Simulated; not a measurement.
Input

```yaml
crystal:
  lattice:
    - [1.440140131, -4.391790046, 0.0258486106]
    - [1.440140131, 4.391790046, 0.0258486106]
    - [-0.0600653612, 0.0, 3.3613991312]
  atoms:
    - { symbol: Ga, position: [0.8677114022, 0.1322885978, 0.25] }
    - { symbol: Ga, position: [0.1322885978, 0.8677114022, 0.75] }
hamiltonian:
  xc: revpbe
  pseudopotentials:
    kind: paw
    paw:
      Ga: "pseudopotentials/Ga.paw"
basis:
  ecutwfc: 420
  fft_grid_basis: typed
kpoints:
  mp_grid: { grid: [13, 13, 11], shift: [0, 0, 0] }
magnetization:
  spin_polarized: false
scf:
  occupations: { method: fermi_dirac, width: 0.1 }
  lower_state_search: "off"
output:
  stress: true
  write_density: true
  write_potential: true
  elf: true
  volumetric_format: npy
```

Output

```
Engine: dft, x86_64-unknown-linux-gnu
Pseudopotentials: kind: paw
Pseudopotential: Ga, paw, valence charge 13, recommended cutoff 420 eV (normal) 
Functional definition: revPBE
  parameter kappa = 1.245
  parameter beta = 0.06672455060314922
  exchange = pbe_x(kappa = kappa, mu = beta*pi^2/3)
  correlation = pbe_c(beta = beta)
Crystal: 2 atoms, lattice volume = 42.534 Å³
Basis set: ecut = 420 eV, 853 PW (Γ)
Bands: 17, of which v1, the nominal top of the filled ones, is band 13 counted from 1 (12 counted from 0)
Symmetry: 4 space group operations
Space group: C2/c (ITA 15), of the structure as read, at distance tolerance 3.5e-5 Å
k-points: 504 of 1859
Non-local potential: Ga, projectors of the file, l = 0: 2, l = 1: 2, l = 2: 3, l = 3: 1
PAW form: soft (Blöchl's): semilocal exchange-correlation on the pseudo side does not see the compensation charge
PAW frozen core: Ga, regenerated for the run's functional, and the local potential with it (the file was generated under x = pbe(κ = 0.804, μ = 0.2195149727645171), c = pbe(β = 0.06672455060314922))
PAW one-centre angular grid: Ga, 590 points (default); XC on 64 Gauss nodes
Initial density: superposition of atomic densities (neutral atoms: chi_scale 0, normalization atom), corrected by the library's trained network
Initial wavefunctions: pseudopotential atomic-orbital guess
Functional: x = revpbe(κ = 1.245, μ = 0.2195149727645171), c = pbe(β = 0.06672455060314922)
SCF iter   1: F=—  HF=-7573.943509 eV  |F-HF|=—  |Δ(HF+E_count)|=         —  Δρ=3.29e-3  dr2=1.82e-3  ethr=1.77e-3  ⟨swp⟩=5.1  Hψ=38564  notcnv=0
SCF iter   2: F=—  HF=-7573.942645 eV  |F-HF|=—  |Δ(HF+E_count)|=   8.63e-4  Δρ=1.26e-3  dr2=5.79e-4  ethr=6.99e-6  ⟨swp⟩=2.0  Hψ=18109  notcnv=0
SCF iter   3: F=—  HF=-7573.942620 eV  |F-HF|=—  |Δ(HF+E_count)|=   2.57e-5  Δρ=8.85e-4  dr2=2.77e-4  ethr=2.23e-6  ⟨swp⟩=2.0  Hψ=14066  notcnv=0
SCF iter   4: F=—  HF=-7573.942632 eV  |F-HF|=—  |Δ(HF+E_count)|=   1.25e-5  Δρ=1.61e-4  dr2=2.16e-5  ethr=1.07e-6  ⟨swp⟩=1.7  Hψ=9140  notcnv=0
SCF iter   5: F=—  HF=-7573.942635 eV  |F-HF|=—  |Δ(HF+E_count)|=   2.47e-6  Δρ=4.13e-5  dr2=6.44e-7  ethr=8.32e-8  ⟨swp⟩=2.2  Hψ=11127  notcnv=0
SCF iter   6: F=-7573.942635 eV  HF=-7573.942635 eV  |F-HF|=6.23e-8  |Δ(HF+E_count)|=   1.31e-7  Δρ=1.42e-5  dr2=7.00e-8  ethr=3.85e-10  ⟨swp⟩=8.8  Hψ=62534  notcnv=0
SCF 1 converged in 6 iterations: F = -7573.942635 eV  dr2 = 7.00e-8
  Residual-converged pass: ⟨swp⟩=1.0  Hψ=10588  notcnv=0  max |occ|·‖R‖ = 7.1e-9 eV (tolerance 1.0e-8 eV)  dr2=7.00e-8  dr2_onsite=4.49e-8  max |Δocc| = 7.9e-10
SCF converged after 6 iterations
Free energy (F): -7573.942635 eV
Harris-Foulkes:  -7573.942635 eV  (|F-HF|=6.23e-8)
Internal energy: -7573.911848 eV  (E = F + TS)
E sigma→0 (E₀):  -7573.927241 eV
Entropy (-TS):   -0.030787 eV (-15.393 meV/atom)
Fermi energy:    8.253494 eV
--- Per-component energies (eV) ---
  E_band       = -106.351981
  E_kinetic    = 227.073737
  E_local      = -3774.631501  (includes V_loc(G=0)·N_el)
  E_nonlocal   = 844.269217
  E_hartree    = 1760.833008
  E_xc         = -137.566588
  E_vxc        = -114.253876  (∫ρ·V_xc dr)
  E_paw        = -3979.327716  (= ΣΔE_a)
  E_vpaw       = -810.460772  (= ΣTr[D̂ρ^β])
  E_aug_tail   = -0.000230  (compensation charges beyond the density's cutoff)
  E_ewald      = -2514.383037
  E_core_change = -0.178738  (= ΣΔE_core)
  E_smearing   = -0.030787  (= −TS)
  E_closure    = -0.000000  (closes the sum)
  Σ components = -7573.942635   (vs F -7573.942635, Δ=0.00e0)
--- Stress (GPa, compression-positive) ---
       -1.881250       0.000000       0.013001
        0.000000      -3.290044       0.000000
        0.013001       0.000000      -2.607304
  P = ⅓ Tr σ = -2.5929 GPa (-25.929 kbar)
--- Band table (eV; the first three rows and the last of 504) ---
  k-point 0: bands = ["-6.7130", "-6.6916", "-6.6856", "-6.6548", "-6.4729", "-6.4726", "-6.4689", "-6.4432", "-6.4420", "-6.3635", "-1.9846", "5.6621", "6.0582", "10.6887", "14.1531", "16.9232", "17.4882"]
  k-point 1: bands = ["-6.7113", "-6.6889", "-6.6847", "-6.6452", "-6.4820", "-6.4799", "-6.4723", "-6.4352", "-6.4325", "-6.3729", "-1.8748", "5.6416", "6.1835", "9.7184", "15.4382", "16.5639", "17.0201"]
  k-point 2: bands = ["-6.7137", "-6.6832", "-6.6685", "-6.6231", "-6.4985", "-6.4979", "-6.4721", "-6.4222", "-6.4186", "-6.3985", "-1.5448", "5.4042", "6.5568", "8.4345", "14.8876", "15.2804", "17.3030"]
  k-point 503: bands = ["-6.6905", "-6.6752", "-6.6264", "-6.6257", "-6.4928", "-6.4877", "-6.4512", "-6.4496", "-6.4473", "-6.4340", "2.1665", "2.6243", "4.5725", "5.0283", "17.2456", "17.7490", "17.9252"]
```

Cost: the revPBE equation of state behind this (2 atoms in its input) needed 4.1 s of wall time on 2 threads (processor not recorded). The program was a development build.
